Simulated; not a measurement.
Method: DFT PBE, scalar-relativistic, plane waves, PAW. All cells share a 420 eV cutoff and Γ-centred k meshes spaced at most about 0.3 Å⁻¹ (about 0.25 or finer for metals, 2π included). No spin polarisation.

Each guess is relaxed in cell and atoms at zero pressure, on a coarse mesh first where it starts far from rest and then on a converged one. The steps can't lower the symmetry of the start, but it can rise. Energies are static (0 K, no zero-point motion).

Two unrelaxed guesses for SbO5:

A.

```
CELL_PARAMETERS angstrom
0.00000 3.32453 3.32453
3.32453 0.00000 3.32453
3.32453 3.32453 0.00000
ATOMIC_POSITIONS crystal
Sb 0.00000 0.00000 0.00000
O 0.25000 0.25000 0.25000
O 0.12500 0.62500 0.62500
O 0.62500 0.62500 0.62500
O 0.62500 0.12500 0.62500
O 0.62500 0.62500 0.12500
```

B.

```
CELL_PARAMETERS angstrom
0.00000 3.32453 3.32453
3.32453 0.00000 3.32453
3.32453 3.32453 0.00000
ATOMIC_POSITIONS crystal
Sb 0.00000 0.00000 0.00000
O 0.75000 0.75000 0.75000
O 0.37500 0.37500 0.87500
O 0.37500 0.87500 0.37500
O 0.87500 0.37500 0.37500
O 0.37500 0.37500 0.37500
```

Question: Where do they end, and which end is lower?

Answer: Both fall into one structure. A: F-43m at 12.2 Å³/atom → F-43m at 9.9 Å³/atom; B: F-43m at 12.2 Å³/atom → F-43m at 9.9 Å³/atom. Conventional cell: a = 6.187 Å. Sb has 16 O at 2.56–2.68 Å; O on a site of symmetry -43m is surrounded by 12 O at 2.57 Å and 4 Sb at 2.68 Å; O on a site of symmetry 3m has 6 O at 2.17–2.21 Å, 3 Sb at 2.56 Å and 3 O at 2.57 Å.

```
Sb O
1.0
     0.00000    3.09339    3.09339
     3.09339    0.00000    3.09339
     3.09339    3.09339    0.00000
Sb O
1 5
Direct
  0.00000 0.00000 0.00000
  0.75000 0.75000 0.75000
  0.37398 0.87806 0.37398
  0.37398 0.37398 0.87806
  0.37398 0.37398 0.37398
  0.87806 0.37398 0.37398
```

Ends held by symmetry can be saddle points. This end isn't the lowest form computed: that has space group P6/mmm (No. 191) and lies 1.12 eV/atom below it. Even the lowest of the cells shown lies +1.24 eV/atom against the elements. These runs have no spin–orbit coupling, which can matter for Sb. An odd number of electrons in the primitive cell allows no gap without spin; a larger cell or a magnetic state could open one. The cell is a metal run without spin; a magnetic state may lie lower. Some candidate types were left out of the draw beforehand, so a known form may be missing.
